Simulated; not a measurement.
Structures of Cs₂Cl₃: which is lowest?

Plane-wave DFT with scalar-relativistic PAW potentials, cutoff 420 eV, Γ-centred meshes chosen by cell and gap, Gaussian smearing with energies taken to zero width. Every cell was relaxed (cell and atoms) in a run of its own, within the symmetry of its start. Functional: PBE.

Relaxed structures (starts from databases or built by putting these elements on another compound's sites):
A. Pn-3m, 10 atoms in the computed cell, a = 8.042 Å; sites (symmetry × multiplicity) Cs .-3m × 4, Cl -42.m × 6; start: built
B. P-3m1, 5 atoms in the computed cell, a = 5.971 Å, c = 7.159 Å; sites (symmetry × multiplicity) Cs 3m. × 2, Cl -3m. × 1 + 3m. × 2; start: built

**Question.** Rank them by energy. Could pressure change the order?

**Answer.**
| structure | group | E − E(lowest) (meV/atom) | V (Å³/atom) | gap on mesh (eV) |
| --- | --- | --- | --- | --- |
| B | P-3m1 | 0.0 | 44.22 | 0.00 |
| A | Pn-3m | 34 | 52.01 | 0.00 |

B is lowest, 34 meV/atom under A. The lowest is also the densest of these, so pressure wouldn't bring one of the others in at first order. Other structures may lie lower than all of these, and vibrations aren't counted.

Spin-orbit coupling is left out, which matters for the bands of heavy elements. Spin polarisation was left out, and a magnetic state may lie lower.

Run times: of two timed runs behind this (PBE cell relaxation; inputs of 5 to 10 atoms), the shorter took 18 s of wall time and the longer 83 s, on one thread of AMD EPYC 9B45 (Zen 5) or Arm Neoverse V2. Launch command: `dft run input.yaml --threads 1 --pin off --max-ram 2560MiB --backend cpu --events-out ev --progress --plain --runs-dir out`. The hosts were shared, and the program was a development build.
